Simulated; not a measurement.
Lu and Al on the sites of rock salt: ordering energies of Lu3AlN4

All numbers below come from DFT PBE, scalar-relativistic, plane waves, PAW. All cells share a 420 eV cutoff and Γ-centred k meshes spaced at most about 0.3 Å⁻¹ (about 0.25 or finer for metals, 2π included). No spin polarisation.

Temperature and zero-point effects are left out. Each row is a relaxed arrangement of Lu and Al on shared sites of the rock salt type. The column n gives the unlike atoms among the 12 nearest shared sites, averaged over those sites; energies count from the lowest row.

```tsv
row	space group	source	atoms	n (of 12)	V (Å³/atom)	gap on mesh (eV)	ΔE (meV/atom)
1	R-3m (No. 166)	invented	8	3.00	12.28	0.20	0
2	P4/mmm (No. 123)	invented	8	4.00	12.56	0.09	53
3	Pmm2 (No. 25)	invented	8	5.00	12.56	0.38	?
4	I4/mmm (No. 139)	invented	8	6.00	12.52	0.34	71
5	Pm-3m (No. 221)	invented	8	6.00	12.61	0	101
```

The cell of row 3:

```xyz
8
Lattice="3.2451 0.0000 0.0000 0.0000 6.4760 0.0000 0.0000 0.0000 4.7826" Properties=species:S:1:pos:R:3 pbc="T T T"
Lu    0.0000    3.2380    3.5514
Lu    1.6226    1.5709    1.1541
Lu    1.6226    4.9051    1.1541
Al    0.0000    0.0000    3.3837
N     0.0000    0.0000    1.4317
N     0.0000    3.2380    1.2196
N     1.6226    1.4813    3.6179
N     1.6226    4.9947    3.6179
```

Question: Fit ΔE against n, as a model with nearest pairs alone would have it, and estimate the missing value.

Answer: Over the 4 rows the mean n is 4.7500 and the mean energy is 56.2 meV/atom. The sums of products of deviations are S_xx = 6.75 and S_xy = 175.2, so the slope is 175.2/6.75 = 25.96 (r = 0.92, rms misfit 15 meV/atom). At 5.00 the line gives 56.2 + (25.96) × (5.00 − 4.7500) = 63 meV/atom. The computed value is 36 meV/atom, so the line is off by +27 meV/atom, more than the largest miss among the fitted rows (18 meV/atom). Series like this were kept mostly where the rows, the open one included, follow a line; many others don't. The slope is positive: unlike neighbours cost energy, so like atoms tend to gather.

For metals, differences of a few meV/atom aren't resolved. Kohn–Sham gaps at this level usually fall short of measured ones. Only small cells were tried; in real samples the shared sites are often disordered. Some structure types and database cells were kept out of the candidates from the start, so a known form may be missing.
